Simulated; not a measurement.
## Structure search for LaTe4

The calculation used DFT PBE, scalar-relativistic, plane waves, PAW. Settings: cutoff 420 eV, Γ-centred meshes spaced at most about 0.3 Å⁻¹, and about 0.25 Å⁻¹ or finer for metals (2π included), Gaussian smearing. No spin polarisation.

Formation energies are uncorrected and refer to the elements' standard structures at the same level.

All energies are static (0 K, no zero-point motion). Only the structures computed here compete, so a lower one can exist. Weakly bound directions are ill-defined at this level, which has no dispersion term (P4mm), and this can change margins and order among such cells. Spin–orbit coupling, which can matter for Te, is left out. In P4mm, R3m, Im-3m, F-43m, P-43m an odd number of electrons in the primitive cell allows no gap without spin; a larger cell or a magnetic state could open one. The reference form of Te is held partly by dispersion forces, which this level lacks.

Invented guesses were relaxed alike, and ends that match in structure were merged. ΔE counts from the first row. Coordination counts Te atoms around La (those within 1.25 times the shortest such distance or 1.15 times the sum of covalent radii; a plus sign parts nearer from farther groups). The ends were matched against large subsets of the Crystallography Open Database and the Materials Project, so a missing match doesn't prove that a structure is unreported.

```
#       reached from  type and space group  atoms  Å³/atom  coordination  ΔE (meV/atom)  gap on mesh (eV)  in databases
1        random cell         P4mm (No. 99)      5     37.5        La 5+4              0              0.00      no match
2        random cell         R3m (No. 160)      5     51.3          La 7             29              0.00      no match
3        random cell       Im-3m (No. 229)      5     39.0          La 8            157              0.00      no match
4        random cell       F-43m (No. 216)      5     37.9         La 12            317              0.00      no match
5  SnI4 type (P-43m)       P-43m (No. 215)      5     39.1          La 4            576              0.00      no match
```

The lowest: Space group P4mm (No. 99), tetragonal, a = 4.506 Å, c = 9.227 Å. La has 1 Te at 3.02 Å, 4 Te at 3.24 Å and 4 Te at 3.91 Å; Te on a site of symmetry 2mm has 4 Te at 3.19 Å and 2 La at 3.24 Å; around Te on a site of symmetry 4mm lie 4 Te at 3.28 Å; around Te on a second site of symmetry 4mm lie 1 La at 3.02 Å and 4 Te at 3.28 Å. Its energy over the elements is −0.58 eV/atom. A negative formation energy is needed for stability but isn't enough: competing phases decide. An observed structure of this formula, if there is one, may be missing.

```cif
data_structure
_symmetry_space_group_name_H-M 'P4mm'
_symmetry_Int_Tables_number 99
_cell_length_a 4.5059
_cell_length_b 4.5059
_cell_length_c 9.2267
_cell_angle_alpha 90.000
_cell_angle_beta 90.000
_cell_angle_gamma 90.000
_cell_volume 187.33
loop_
_atom_site_label
_atom_site_type_symbol
_atom_site_symmetry_multiplicity
_atom_site_Wyckoff_symbol
_atom_site_fract_x
_atom_site_fract_y
_atom_site_fract_z
_atom_site_occupancy
La1 La 1 a 0.00000 0.00000 0.43082 1
Te1 Te 2 c 0.50000 0.00000 0.17793 1
Te2 Te 1 b 0.50000 0.50000 0.67565 1
Te3 Te 1 a 0.00000 0.00000 0.75834 1
```

The second: Space group R3m (No. 160), trigonal, a = 8.254 Å, c = 13.037 Å. Around La lie 7 Te at 3.19–3.29 Å; Te on a site of symmetry m is surrounded by 1 Te at 2.90 Å, 2 La at 3.19–3.29 Å and 2 Te at 3.71 Å; around Te on a site of symmetry 3m lie 3 Te at 2.90 Å and 1 La at 3.20 Å. Counting Te atoms around La, the first has La 5+4 and the second has La 7. The second holds Te–Te units of three or more atoms (shortest 2.90 Å); in the first the shortest Te–Te distance is 3.19 Å, near bonding range too. Cells relaxed within their symmetry can be saddle points.

Space group R3m:H (No. 160). a = 8.254 Å, b = 8.254 Å, c = 13.037 Å, α = 90.00°, β = 90.00°, γ = 120.00°
| atom | site | symmetry | x | y | z |
| --- | --- | --- | --- | --- | --- |
| La | 3a | 3m | 0.3333 | 0.6667 | 0.7408 |
| Te | 9b | .m | 0.1496 | 0.8504 | 0.8923 |
| Te | 3a | 3m | 0.3333 | 0.6667 | 0.9865 |

Some types were kept out of the candidates beforehand, so the set may lack a known form.
